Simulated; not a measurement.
## Settings compared: YSi2

The command:

```bash
dft run input.yaml --threads 1 --pin off --max-ram 2560MiB --backend cpu --events-out ev --progress --plain --runs-dir out
```

The input file (plane waves):

```yaml
crystal:
  lattice:
    - [4.153374, 0.0, 0.0]
    - [-2.076687, 3.596928, 0.0]
    - [0.0, 0.0, 4.048973]
  atoms:
    - { symbol: Si, position: [0.3333, 0.6667, 0.5] }
    - { symbol: Si, position: [0.6666, 0.3333, 0.5] }
    - { symbol: "Y", position: [0.0, 0.0, 0.0] }
  symmetry: { tolerance: 0.0003 }
kpoints:
  mp_grid: { grid: [5, 5, 5], shift: [0, 0, 0] }
magnetization:
  spin_polarized: false
scf:
  occupations: { method: fermi_dirac }
hamiltonian:
  pseudopotentials: { kind: paw }
  xc: pbe
basis:
  ecutwfc: 420
output:
  forces: true
  stress: true
  eigenvalues: true
  write_density: true
  write_potential: true
  elf: true
  volumetric_format: npy
```

Origin of the cell: a known structure type with other elements, at an estimated volume, so it need not be a known compound.

The smearing width isn't typed, so it takes its default of 0.1 eV.

Output of this run (shortened):

```
Warning: the atoms were moved onto the symmetric positions of the space group found under crystal.symmetry.tolerance 3.0e-4 (fractional; no operation is sought that the atoms, as they stand i […]
Pseudopotentials: kind: paw
Pseudopotential: Si, paw, valence charge 4, recommended cutoff 420 eV (normal), Si.paw
Pseudopotential: Y, paw, valence charge 11, recommended cutoff 420 eV (normal), Y.paw
Functional definition: PBE
  exchange = pbe_x(kappa = kappa, mu = beta*pi^2/3)
  correlation = pbe_c(beta = beta)
Crystal: 3 atoms, lattice volume = 60.489 Å³
Basis set: ecut = 420 eV, 1183 PW (Γ), exchange–correlation on 60×60×60 points (8 copies of the dense FFT grid, shifted against one another)
Bands: 14, of which v1, the nominal top of the filled ones, is band 10 counted from 1 (9 counted from 0)
Symmetry: 24 space group operations
Space group: P6/mmm (ITA 191), of the structure as read, at distance tolerance 1.2e-3 Å
[… 5 lines left out …]
Initial density: superposition of atomic densities (neutral atoms: chi_scale 0, normalization atom), corrected by the library's trained network
Functional: x = pbe(κ = 0.804, μ = 0.219515), c = pbe(β = 0.066725)
SCF iter   1: F=—  HF=-5121.955081 eV  Δρ=1.69e-3  dr2=3.39e-3
SCF iter   2: F=—  HF=-5121.954176 eV  Δρ=1.08e-3  dr2=1.45e-3
SCF iter   3: F=—  HF=-5121.953850 eV  Δρ=2.55e-4  dr2=6.01e-5
SCF iter   4: F=—  HF=-5121.953814 eV  Δρ=1.06e-4  dr2=4.87e-6
SCF iter   5: F=—  HF=-5121.953816 eV  Δρ=4.67e-5  dr2=2.84e-6
SCF iter   6: F=-5121.953815 eV  HF=-5121.953815 eV  Δρ=1.06e-5  dr2=6.35e-8
SCF 1 converged in 6 iterations: F = -5121.953815 eV  dr2 = 6.35e-8
SCF converged after 6 iterations
Free energy (F): -5121.953815 eV
Harris-Foulkes:  -5121.953815 eV  (|F-HF|=1.99e-8)
Internal energy: -5121.919837 eV  (E = F + TS)
E sigma→0 (E₀):  -5121.936826 eV
Entropy (-TS):   -0.033978 eV (-11.326 meV/atom)
Fermi energy:    10.346405 eV
--- Per-component energies (eV) ---
  E_band       = -80.662352
  E_kinetic    = 386.196255
  E_local      = -627.246899  (includes V_loc(G=0)·N_el)
  E_nonlocal   = 100.644676
  E_hartree    = 205.853184
  E_xc         = -284.996732
  E_vxc        = -294.365748  (∫ρ·V_xc dr)
  E_paw        = -3850.377948  (= ΣΔE_a)
  E_vpaw       = -57.597588  (= ΣTr[D̂ρ^β])
  E_aug_tail   = 0.000015  (compensation charges beyond the density's cutoff)
  E_ewald      = -1051.992389
  E_smearing   = -0.033978  (= −TS)
  Σ components = -5121.953815   (vs F -5121.953815, Δ=0.00e0)
--- Forces (eV/Å), atoms counted from 1 ---
  atom   1  Si     0.000000    -0.000000     0.000000
  atom   2  Si    -0.000000     0.000000     0.000000
  atom   3  Y     -0.000000     0.000000     0.000000
  max |Σ_I F_I| component: 0.0 eV/Å
--- Stress (GPa, compression-positive) ---
       -4.506374       0.000000       0.000000
        0.000000      -4.506374       0.000000
        0.000000       0.000000      -2.655808
  P = ⅓ Tr σ = -3.8895 GPa (-38.895 kbar)
```

The same input was run again with these changes:

1. `scf.occupations.method` fermi_dirac → tetrahedron
2. `scf.lower_state_search` default → standard
3. `hamiltonian.xc` pbe → r2scan
4. `scf.n_extra_bands` default → 0; `scf.occupations` { method: fermi_dirac } → { method: fermi_dirac, width: 0.3 }; `scf.max_iter` default → 50

```
 run            end  SCF iterations  P (GPa)  max force component (eV/Å)  moment (μB)  ΔE(σ→0) (meV/atom)
base      converged               6    -3.89                       0.000            –                   0
   1      converged               6    -3.65                       0.000            –                1.84
   2      converged               6    -3.89                       0.000            –                0.00
   3      converged               8    -4.62                       0.000            –                   –
   4  input refused               0        –                           –            –                   –
```

Energies are compared only where functional, datasets, charge and starting cell are the same.

Caveats of the base run: no moments, though an odd count or open d shells may carry them; the k mesh is coarse if the cell is a metal.

Run 1: forces and stress under tetrahedra may miss the slope of the energy.
Run 3: the cutoff lies below the datasets' advice.

Time of the base run: 0.74 s of wall time on 1 CPU thread(s) of a shared host, from the program's own first density.
